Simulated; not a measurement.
Computed with an electronic-structure code, DFT PBE, scalar-relativistic, plane waves, PAW. Settings: cutoff 420 eV, Γ-centred meshes spaced at most about 0.3 Å⁻¹, and about 0.25 Å⁻¹ or finer for metals (2π included), Gaussian smearing. No spin polarisation in the final relaxations.

Temperature and zero-point effects are left out. All come from trial cells, and lower structures may exist.

Question: Order these relaxed structures of Sc₃PN₂ by energy, lowest first, with the energy over the lowest of them.
A. Space group Cmmm (No. 65), orthorhombic, a = 4.854 Å, b = 10.709 Å, c = 3.664 Å. Sc on a site of symmetry mmm has 4 N at 2.42 Å and 2 P at 2.43 Å; Sc on a site of symmetry m2m has 1 N at 2.01 Å, 2 N at 2.43 Å, 2 P at 2.54 Å and 2 Sc at 3.04 Å; P has 6 Sc at 2.43–2.54 Å; around N lie 1 Sc at 2.01 Å and 4 Sc at 2.42–2.43 Å.
B. Space group P6/mmm (No. 191), hexagonal, a = 5.870 Å, c = 2.916 Å. Sc is surrounded by 4 N at 2.24 Å, 6 Sc at 2.92–2.93 Å and 4 P at 3.28 Å; P has 2 P at 2.92 Å and 12 Sc at 3.28 Å; around N lie 6 Sc at 2.24 Å.
C. Space group P-4m2 (No. 115), tetragonal, a = 3.354 Å, c = 8.625 Å. Sc on a site of symmetry -4m2 has 4 P at 2.37 Å; around Sc on a site of symmetry 2mm lie 1 N at 2.06 Å and 4 N at 2.37 Å; around P lie 4 Sc at 2.37 Å; N has 1 Sc at 2.06 Å and 4 Sc at 2.37 Å.

Answer: A (0 meV/atom), C (139 meV/atom), B (178 meV/atom). Forms: A Cmmm; C P-4m2; B P6/mmm. Counting N or P atoms around Sc (for each partner element, those within 1.25 times its shortest distance or 1.15 times the sum of covalent radii, where it is the nearest in units of that sum or under 1.3; a plus sign parts groups by distance over the sum of covalent radii; a slash parts the counts of unlike sites): A has Sc 5/2+4; C has Sc 4/1+4; B has Sc 4+4.

Cells relaxed within their symmetry can be saddle points. Some candidate types were left out of the draw beforehand, so a known form may be missing.

Timing: 3 of the runs behind this (PBE cell relaxation; inputs of 6 atoms) took 75 s to 2.6 min of wall time each, on one thread of Intel Xeon at 2.7 GHz. Launch command: `dft run input.yaml --threads 1 --pin off --max-ram 2560MiB --backend cpu --events-out ev --progress --plain --runs-dir out`. The hosts were shared, and the program was a development build.
